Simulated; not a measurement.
The cell of DyAgH₂ is invented: species swapped into a database cell of LaSb2Au (P4/nmm, No. 129), with Dy on the La sites, H on the Sb sites and Ag on the Au sites. Lengths were set from tabulated atomic sizes, so they are only a guess.

```cif
data_structure
_symmetry_space_group_name_H-M 'P4/nmm:1'
_symmetry_Int_Tables_number 129
_cell_length_a 3.6433
_cell_length_b 3.6433
_cell_length_c 8.5678
_cell_angle_alpha 90.000
_cell_angle_beta 90.000
_cell_angle_gamma 90.000
_cell_volume 113.73
loop_
_atom_site_label
_atom_site_type_symbol
_atom_site_symmetry_multiplicity
_atom_site_Wyckoff_symbol
_atom_site_fract_x
_atom_site_fract_y
_atom_site_fract_z
_atom_site_occupancy
Dy1 Dy 2 c 0.50000 0.00000 0.75315 1
Ag1 Ag 2 a 0.00000 0.00000 0.00000 1
H1 H 2 c 0.50000 0.00000 0.16940 1
H2 H 2 b 0.00000 0.00000 0.50000 1
```

Computed with DFT PBE, scalar-relativistic, plane waves, PAW, and for the lanthanide a 4f-in-core norm-conserving potential. Cutoff 630 eV, Gaussian smearing, Γ-centred meshes. Cell and atoms relax first on a coarse mesh, the cell is then made exact in the group found at 0.06 to 0.08 Å, and last on a converged mesh; the steps can't lower the symmetry of their start. No spin polarisation.

A guess keeps its type if space group and coordination stay and the shape of the cell changes little (axis ratios within about 15 %, angles within 6°); the volume may change.

Task: Will the relaxed cell still be of the starting type?

Result: It doesn't keep its type. The symmetry stays P4/nmm (No. 129). The volume per atom shrinks by 4.3 %, from 14.2 to 13.6 Å³. The shortest distance goes from 2.33 Å (Ag–H) to 2.20 Å (H–H). The ratio c/a of the conventional cell changes by a factor of 0.86. Counting neighbours within 15 % of an atom's shortest distance, the start has Ag 8, Dy 12, H 8 and the end Ag 4, Dy 5, H 5/8. In detail, at the end around Dy lie 5 H at 2.22–2.29 Å, 4 H at 2.67 Å and 4 Ag at 3.26 Å; Ag has 4 Ag at 2.67 Å, 4 Dy at 3.26 Å and 4 H at 3.27 Å; around H on a site of symmetry 4mm lie 4 H at 2.20 Å, 1 Dy at 2.29 Å and 4 Dy at 2.67 Å; 1 more site not described.

Space group P4/nmm:1 (No. 129). a = 3.780 Å, b = 3.780 Å, c = 7.613 Å, α = 90.00°, β = 90.00°, γ = 90.00°
```tsv
atom	site	symmetry	x	y	z
Dy	2c	4mm	0.5000	0.0000	0.6518
Ag	2a	-4m2	0.0000	0.0000	0.0000
H	2c	4mm	0.5000	0.0000	0.3511
H	2b	-4m2	0.0000	0.0000	0.5000
```

The last run used an 8×8×4 mesh (in the run's order of axes) for its 8-atom cell and Gaussian smearing of 0.10 eV. A structure relaxed within its symmetry needn't be a true minimum. Another cell of the same search, in I4_1/amd, lies 94 meV/atom lower, so this cell isn't the stable form at this level.

The lanthanide is trivalent by construction, without f bands, f moments or other valences.

In counts of neighbours, a slash parts the counts of unlike sites.

Time and hardware: 3 of the runs behind this (PBE cell relaxation; inputs of 8 atoms) needed 81 s to 3.2 min of wall time each, on one thread of Arm Neoverse V2. Launch command: `dft run input.yaml --threads 1 --pin off --max-ram 2816MiB --backend cpu --events-out ev --progress --plain --runs-dir out`. The hosts were shared, and the program was a development build.
